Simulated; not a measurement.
**Na2Te (antiCdI2): a single-point run**

The task is a single-point run on Na2Te (antiCdI2). The structure is shown as the input types it.

Program: an electronic-structure code. Level of theory: DFT PBE, scalar-relativistic, plane waves, PAW. These are calculated values, not measurements.

**1. Starting point**

Symmetry: P-3m1, No. 164, trigonal system. Conventional cell: a = 4.994 Å, b = 4.994 Å, c = 5.113 Å, α = 90.00°, β = 90.00°, γ = 120.00°. Around Na (site symmetry 3m) lie 3 Te at 3.08 Å. Te (site symmetry -3m) is surrounded by 6 Na at 3.08 Å.

Coordinates:

```cif
data_structure
_symmetry_space_group_name_H-M 'P-3m1'
_symmetry_Int_Tables_number 164
_cell_length_a 4.9944
_cell_length_b 4.9944
_cell_length_c 5.1132
_cell_angle_alpha 90.000
_cell_angle_beta 90.000
_cell_angle_gamma 120.000
_cell_volume 110.46
loop_
_atom_site_label
_atom_site_type_symbol
_atom_site_symmetry_multiplicity
_atom_site_Wyckoff_symbol
_atom_site_fract_x
_atom_site_fract_y
_atom_site_fract_z
_atom_site_occupancy
Na1 Na 2 d 0.33333 0.66667 0.21224 1
Te1 Te 1 a 0.00000 0.00000 0.00000 1
```

**2. Input and run**

File input.yaml:

```yaml
crystal:
  lattice:
    - [4.994417792009, 0.0, 0.0]
    - [-2.497208896004, 4.325292684992, 0.0]
    - [0.0, 0.0, 5.1132366077]
  atoms:
    - { symbol: Na, position: [0.3333333333333, 0.6666666666667, 0.2122359697] }
    - { symbol: Na, position: [0.6666666666667, 0.3333333333333, 0.7877640303] }
    - { symbol: Te, position: [0.0, 0.0, 0.0] }
basis:
  ecutwfc: 420
  ecutrho_ratio: 4
kpoints:
  mp_grid: { grid: [8, 8, 8] }
hamiltonian:
  xc: pbe
scf:
  occupations: { method: gaussian, width: 0.05 }
  convergence: { dr2_threshold: 1.0e-20 }
  max_iter: 75
output:
  forces: true
  stress: true
```

The run is started by

```console
$ dft run input.yaml --threads 2 --pin off --max-ram 2662MiB --backend cpu --events-out ev --progress --plain --runs-dir out
```

Q: Will this input give a usable result? If not, why, and what should change?

The run converged and reported no error. Convergence says nothing about whether the input makes sense.

The suspect setting: scf.convergence.dr2_threshold is 1.0e-20. What could go wrong: threshold needlessly tight. Once met, so tight a threshold does no harm; it costs cycles.

The test: delete scf.convergence.dr2_threshold (the default then holds).

Time and hardware: of two timed runs behind this (inputs of 3 atoms), the shorter took 6.5 s of wall time and the longer 29 s, on 2 threads of Arm Neoverse V1. Among them: PBE single point, 29 s. The hosts were shared, and the program was a development build.
